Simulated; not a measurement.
**Quasiparticle gap of AlGaAs2 (zincblende [001] superlattice)**

How far does one-shot GW move the PBEsol gap of AlGaAs2 (zincblende [001] superlattice)?

Program: an electronic-structure code. Level of theory: PBEsol, then G0W0 on it, plane waves, PAW. Results are calculated unless marked as measured.

## (1) Starting point

The cell holds 16 atoms: 4 Ga, 8 As and 4 Al. Its edges and angles: a = 4.000 Å, b = 4.000 Å, c = 22.629 Å, α = 90.0°, β = 90.0°, γ = 90.0°. It derives from GaAs. Regions: GaAs, 8 atoms (4 Ga and 4 As); AlAs, 8 atoms (4 Al and 4 As). The structure's axis is c.

The start is a generated structure, not a measured one. The default PAW set here is soft_2. Its files were made with PBE.

## (2) Relaxation

The structure is relaxed first.

This step: DFT, PBEsol, plane waves, PAW.

input.yaml reads:

```yaml
crystal:
  lattice:
    - [4.0002798379, 0.0, 0.0]
    - [0.0, 4.0002798379, 0.0]
    - [0.0, 0.0, 22.6290089107]
  atoms:
    - { symbol: Ga, position: [0.0, 0.0, 0.0312892196] }
    - { symbol: As, position: [0.5, 0.0, 0.0937107804] }
    - { symbol: Ga, position: [0.5, 0.5, 0.1561323413] }
    - { symbol: As, position: [0.0, 0.5, 0.2185539021] }
    - { symbol: Ga, position: [0.0, 0.0, 0.280975463] }
    - { symbol: As, position: [0.5, 0.0, 0.3433970239] }
    - { symbol: Ga, position: [0.5, 0.5, 0.4058185847] }
    - { symbol: As, position: [0.0, 0.5, 0.4682401456] }
    - { symbol: Al, position: [0.0, 0.0, 0.5306617064] }
    - { symbol: As, position: [0.5, 0.0, 0.5932401456] }
    - { symbol: Al, position: [0.5, 0.5, 0.6558185847] }
    - { symbol: As, position: [0.0, 0.5, 0.7183970239] }
    - { symbol: Al, position: [0.0, 0.0, 0.780975463] }
    - { symbol: As, position: [0.5, 0.0, 0.8435539021] }
    - { symbol: Al, position: [0.5, 0.5, 0.9061323413] }
    - { symbol: As, position: [0.0, 0.5, 0.9687107804] }
kpoints:
  mp_grid: { grid: [6, 6, 2] }
hamiltonian:
  xc: pbesol
scf:
  occupations: { method: fermi_dirac, width: 0.02 }
relax:
  f_tol: 0.015
  max_steps: 100
  cell: {}
output:
  write_density: true
  write_potential: true
  elf: true
  volumetric_format: npy
```

On the command line:

```
> dft run input.yaml --threads 3 --pin off --max-ram 92160MiB --backend cuda --events-out ev --progress --plain --runs-dir out --devices 1 --max-vram 13GiB  # rebuilt from the run's record
```

Numbers of over 12 decimals in the logs are rounded to 6 here.

Log:

```text
GPUs: using 1 of 1 available (devices: 1).
Engine: dft, x86_64-unknown-linux-gnu
Pseudopotentials: kind: paw
Pseudopotential: Ga, paw, valence charge 13, recommended cutoff 420 eV (normal), Ga.paw
Pseudopotential: As, paw, valence charge 15, recommended cutoff 420 eV (normal), As.paw
Pseudopotential: Al, paw, valence charge 3, recommended cutoff 420 eV (normal), Al.paw
Functional definition: PBEsol
  exchange = pbesol_x
  correlation = pbesol_c
device memory: the entry about to start is reckoned to put 5.6 GiB on a device that reports 51.0 GiB free (of which the cap on the GPU budget leaves the run 13.0 GiB)
GPU FFT provider: cuFFT
GPU libraries: cuBLAS 13.8.2, cuFFT 12.4.0, cuSOLVER 12.3.4
Crystal: 16 atoms, lattice volume = 362.115 Å³
Basis set: ecut = 420 eV, 7091 PW (Γ), exchange–correlation on 54×54×320 points (8 copies of the dense FFT grid, shifted against one another)
Bands: 111, of which v1, the nominal top of the filled ones, is band 92 counted from 1 (91 counted from 0)
Symmetry: 4 space group operations
Space group: Pmm2 (ITA 25), of the structure as read, at distance tolerance 7.1e-5 Å
k-points: 32 of 72
Non-local potential: Ga, projectors of the file, l = 0: 2, l = 1: 2, l = 2: 3, l = 3: 1
Non-local potential: As, projectors of the file, l = 0: 2, l = 1: 2, l = 2: 3, l = 3: 1
Non-local potential: Al, projectors of the file, l = 0: 2, l = 1: 2, l = 2: 1
PAW form: soft (Blöchl's): semilocal exchange-correlation on the pseudo side does not see the compensation charge
PAW frozen core: Ga, regenerated for the run's functional, and the local potential with it (the file was generated under x = pbe(κ = 0.804, μ = 0.219515), c = pbe(β = 0.066725))
PAW frozen core: As, regenerated for the run's functional, and the local potential with it (the file was generated under x = pbe(κ = 0.804, μ = 0.219515), c = pbe(β = 0.066725))
PAW frozen core: Al, regenerated for the run's functional, and the local potential with it (the file was generated under x = pbe(κ = 0.804, μ = 0.219515), c = pbe(β = 0.066725))
PAW one-centre angular grid: Ga, 590 points (default); XC on 64 Gauss nodes
PAW one-centre angular grid: As, 590 points (default); XC on 64 Gauss nodes
PAW one-centre angular grid: Al, 110 points (default); XC on 64 Gauss nodes
Initial density: superposition of atomic densities (neutral atoms: chi_scale 0, normalization atom), corrected by the library's trained network
Initial wavefunctions: pseudopotential atomic-orbital guess
GPU buffer pool allocated for 116640 grid points (all kernels)
GPU transforms: local potential and band sums: pruned to the plane-wave sphere, on 27×27×160
Functional: x = pbesol(κ = 0.804, μ = 0.123457), c = pbesol(β = 0.046)
SCF iter   1: F=—  HF=-55581.163168 eV  |F-HF|=—  |Δ(HF+E_count)|=         —  Δρ=2.92e-3  dr2=5.56e-2  ethr=1.77e-3  ⟨swp⟩=6.1  Hψ=13169  notcnv=0  defer=61
preconditioner: auto → Resta (q_TF=auto, 2.437 Å⁻¹)  ε∞=3.6  [insulator: Δε(μ)=1.010 eV  Ē_g=12.377 eV  σ=0.020 eV  W_gap=1.00  n_scr=96 (ndim 8)  ℏωp=19.9 eV  f_vac=0.038  D(μ)=0.00/eV (n_scr^D=0)  ε∞_Penn≈3.6]
SCF iter   2: F=—  HF=-55581.143738 eV  |F-HF|=—  |Δ(HF+E_count)|=   1.94e-2  Δρ=1.60e-3  dr2=1.50e-2  ethr=3.02e-5  ⟨swp⟩=3.0  Hψ=7196  notcnv=0  defer=377
SCF iter   3: F=—  HF=-55581.142486 eV  |F-HF|=—  |Δ(HF+E_count)|=   1.25e-3  Δρ=5.70e-4  dr2=4.39e-3  ethr=8.17e-6  ⟨swp⟩=2.9  Hψ=5026  notcnv=0  defer=377
SCF iter   4: F=—  HF=-55581.142593 eV  |F-HF|=—  |Δ(HF+E_count)|=   1.07e-4  Δρ=2.20e-4  dr2=8.10e-4  ethr=2.39e-6  ⟨swp⟩=2.0  Hψ=5030  notcnv=0  defer=377
SCF iter   5: F=—  HF=-55581.142025 eV  |F-HF|=—  |Δ(HF+E_count)|=   5.68e-4  Δρ=9.68e-5  dr2=4.71e-5  ethr=4.40e-7  ⟨swp⟩=2.0  Hψ=3666  notcnv=0  defer=377
SCF iter   6: F=—  HF=-55581.142762 eV  |F-HF|=—  |Δ(HF+E_count)|=   7.36e-4  Δρ=5.16e-5  dr2=1.26e-5  ethr=2.56e-8  ⟨swp⟩=2.0  Hψ=5928  notcnv=0  defer=377
SCF iter   7: F=—  HF=-55581.142761 eV  |F-HF|=—  |Δ(HF+E_count)|=   7.00e-7  Δρ=1.44e-5  dr2=5.11e-7  ethr=6.87e-9  ⟨swp⟩=2.0  Hψ=4838  notcnv=0  defer=377
SCF iter   8: F=-55581.142762 eV  HF=-55581.142762 eV  |F-HF|=2.10e-8  |Δ(HF+E_count)|=   7.50e-7  Δρ=3.85e-6  dr2=4.98e-8  ethr=5.43e-11  ⟨swp⟩=8.0  Hψ=26940  notcnv=0
SCF 1 converged in 8 iterations: F = -55581.142762 eV  dr2 = 4.98e-8
  greatest PAW one-centre occupation: 0.999 electrons in one spin orbital (limit 2), on the As atom at site 3 (counted from 0), in its partial waves of l = 2
relax step   1: F+E_penalty+E_count = -55581.14276169 eV  Δ(F+E_penalty+E_count) = +0.000e0 eV  max|allowed force component| = 3.258e-2 eV/Å  Δτ_max = 0.0000 Å  P = +0.382 GPa  Ω = 362.115 Å³  (8 SCF iters, dr2 threshold 1.00e-7 eV, accepted)
[...]
relax step   2: F+E_penalty+E_count = -55581.14545797 eV  Δ(F+E_penalty+E_count) = -2.696e-3 eV  max|allowed force component| = 5.810e-3 eV/Å  Δτ_max = 0.0116 Å  P = +0.024 GPa  Ω = 363.908 Å³  energy of the carried Pulay correction = -3.214e-4 eV  (5 SCF iters, dr2 threshold 5.04e-7 eV, accepted)
[...]
relax step   3: F+E_penalty+E_count = -55581.14555123 eV  Δ(F+E_penalty+E_count) = -9.326e-5 eV  max|allowed force component| = 1.200e-3 eV/Å  Δτ_max = 0.0022 Å  P = +0.002 GPa  Ω = 364.022 Å³  energy of the carried Pulay correction = -3.419e-4 eV  (6 SCF iters, dr2 threshold 1.40e-8 eV, accepted)
[...]
relax step   4: F+E_penalty+E_count = -55581.14588759 eV  Δ(F+E_penalty+E_count) = -3.364e-4 eV  max|allowed force component| = 1.193e-3 eV/Å  Δτ_max = 0.0000 Å  P = +0.003 GPa  Ω = 364.022 Å³  stress off target by 4.33e-3 GPa  SCF on the basis re-selected at this cell (its energy is not comparable with the rows above)  (5 SCF iters)
basis re-selected at this cell: Δ(F+E_penalty+E_count) = -3.364e-4 eV, ΔP = +0.001 GPa vs the last step (what re-selecting the basis moved, of the pressure what is left beyond the Pulay correction that the steps carried, after the strain that the cell walked since its last selection, with what the two solves' SCF thresholds leave and, on support functions, any second-order correction that the steps lacked; it is no m [...]
SCF converged after 5 iterations
Free energy (F): -55581.145888 eV
Harris-Foulkes:  -55581.145888 eV  (|F-HF|=7.28e-11)
Internal energy: -55581.145888 eV  (E = F + TS)
E sigma→0 (E₀):  -55581.145888 eV
Fermi energy:    7.660119 eV
--- Per-component energies (eV) ---
  E_band       = -2375.591576
  E_kinetic    = 1383.572502
  E_local      = -33415.502449  (includes V_loc(G=0)·N_el)
  E_nonlocal   = -3599.441150
  E_hartree    = 17027.431632
  E_xc         = -1060.468628
  E_vxc        = -982.524995  (∫ρ·V_xc dr)
  E_paw        = -23964.397173  (= ΣΔE_a)
  E_vpaw       = 183.440654  (= ΣTr[D̂ρ^β])
  E_aug_tail   = -0.000505  (compensation charges beyond the density's cutoff)
  E_ewald      = -11963.600013
  E_core_change = 11.259897  (= ΣΔE_core)
  E_smearing   = -0.000000  (= −TS)
  E_closure    = 0.000000  (closes the sum)
  Σ components = -55581.145888   (vs F -55581.145888, Δ=0.00e0)
--- Forces (eV/Å), atoms counted from 1 ---
  atom   1  Ga     0.00000000     0.00000000    -0.00119306
  atom   2  As     0.00000000     0.00000000    -0.00019164
  atom   3  Ga     0.00000000     0.00000000     0.00007024
  atom   4  As     0.00000000     0.00000000     0.00003139
  atom   5  Ga     0.00000000     0.00000000     0.00004802
  atom   6  As     0.00000000     0.00000000     0.00019166
  atom   7  Ga     0.00000000     0.00000000     0.00115754
  atom   8  As     0.00000000     0.00000000    -0.00005041
  atom   9  Al     0.00000000     0.00000000     0.00032514
  atom  10  As     0.00000000     0.00000000     0.00021983
  atom  11  Al     0.00000000     0.00000000     0.00003979
  atom  12  As     0.00000000     0.00000000    -0.00004330
  atom  13  Al     0.00000000     0.00000000    -0.00004717
  atom  14  As     0.00000000     0.00000000    -0.00030797
  atom  15  Al     0.00000000     0.00000000    -0.00031400
  atom  16  As     0.00000000     0.00000000     0.00006381
  max |Σ_I F_I| component: 1.50e-7 eV/Å
--- Stress (GPa, compression-positive) ---
        0.003192       0.000000       0.000000
        0.000000       0.001758       0.000000
        0.000000       0.000000       0.004329
  P = ⅓ Tr σ = 0.0031 GPa (0.031 kbar)
--- Band table (eV; the first three rows and the last of 32) ---
  k-point 0: bands = [... 88 lower, 6.5245, 7.1165, 7.1416, 7.1418, 8.1612, 8.3488, 8.6051, 8.7341, ... 15 higher]
  k-point 1: bands = [... 88 lower, 6.7931, 6.7932, 7.0693, 7.0694, 8.3198, 8.5641, 8.6428, 8.8770, ... 15 higher]
  k-point 2: bands = [... 88 lower, 6.5379, 6.6957, 6.7502, 7.0510, 8.7859, 9.0538, 9.1331, 9.1754, ... 15 higher]
  k-point 31: bands = [... 88 lower, 4.5394, 4.5589, 4.5639, 4.5765, 8.5525, 8.6094, 8.8835, 8.9131, ... 15 higher]
--- Relaxed structure (3 steps of the walk, 3 accepted, 1 SCFs on fresh bases) ---
  F+E_penalty+E_count = -55581.14588759 eV   max|allowed force component| = 1.193e-3 eV/Å   (the final SCF, on the basis selected at the relaxed cell)
  cell:  # Å, volume = 364.0222 Å³
    - [4.011879, 0.0, 0.0]
    - [0.0, 4.011935, 0.0]
    - [0.0, 0.0, 22.616544]
  atoms:
    - { symbol: Ga, position: [0.0, 0.0, 0.031555] }
    - { symbol: As, position: [0.5, 0.0, 0.093872] }
    - { symbol: Ga, position: [0.5, 0.5, 0.156160] }
    - { symbol: As, position: [0.0, 0.5, 0.218474] }
    - { symbol: Ga, position: [0.0, 0.0, 0.280788] }
    - { symbol: As, position: [0.5, 0.0, 0.343078] }
    - { symbol: Ga, position: [0.5, 0.5, 0.405395] }
    - { symbol: As, position: [0.0, 0.5, 0.467935] }
    - { symbol: Al, position: [0.0, 0.0, 0.530417] }
    - { symbol: As, position: [0.5, 0.0, 0.593092] }
    - { symbol: Al, position: [0.5, 0.5, 0.655783] }
    - { symbol: As, position: [0.0, 0.5, 0.718477] }
    - { symbol: Al, position: [0.0, 0.0, 0.781169] }
    - { symbol: As, position: [0.5, 0.0, 0.843861] }
    - { symbol: Al, position: [0.5, 0.5, 0.906534] }
    - { symbol: As, position: [0.0, 0.5, 0.969017] }
```

Run time: 24 s. Hardware: 1 × NVIDIA H100 80GB HBM3 (shared by 6 runs) with 3 threads of AMD EPYC 7R13 (Zen 3), shared host; peak memory 1.1 GiB; 28 s of CPU time.

Step by step:

```csv
step,energy less that of the first step (eV),largest force component (eV/Å),pressure (GPa),volume (Å³)
1,0.0000,0.0326,0.38,362.11
2,-0.0027,0.0058,0.02,363.91
3,-0.0028,0.0012,0.00,364.02
4*,-0.0031,0.0012,0.00,364.02
```

Relaxation steps marked * repeat the geometry before them on a plane-wave basis chosen anew for their cell, so energy and pressure can jump there.

Forces are held to the 4 operations that the run works with; a distortion that breaks them can't arise in this run.

```csv
cell as run,before,after,change
a (Å),4.000,4.012,+0.3 %
b (Å),4.000,4.012,+0.3 %
c (Å),22.629,22.617,-0.1 %
volume (Å³/atom),22.63,22.75,+0.5 %
```

The program's warnings for this run: band table not solved further.

[end of part 1 of 3]

[Paths, hosts, dates, memory and timing lines, banners, echoed tables and standing remarks are left out of the program output.]

[Logs are printed without paths, hosts, clocks, repeated set-up lines and the standing remarks that a program may print on its own settings, such as how far it seeks lower states.]

[Runs of the session that timed out or met a known fault of the program may be left out.]

[Cells called generated may have been cut or substituted from an entry of the Crystallography Open Database or the Materials Project.]

[Hosts, paths, dates, database ids (printed as entryN), source tags and the programs' standing remarks are cut or masked in the printed files.]

[Where an RPA ε∞ is given, it is that of the G0W0 mesh and is not shown converged in it. Names of k-points follow the symmetry that the program found, which can be lower than the space group named. Band edges on a path are those of the sampled points; other points can move an edge, and change direct to indirect where valleys lie close.]

[Hybrid gaps are those of their k-mesh and are not shown converged in it.]
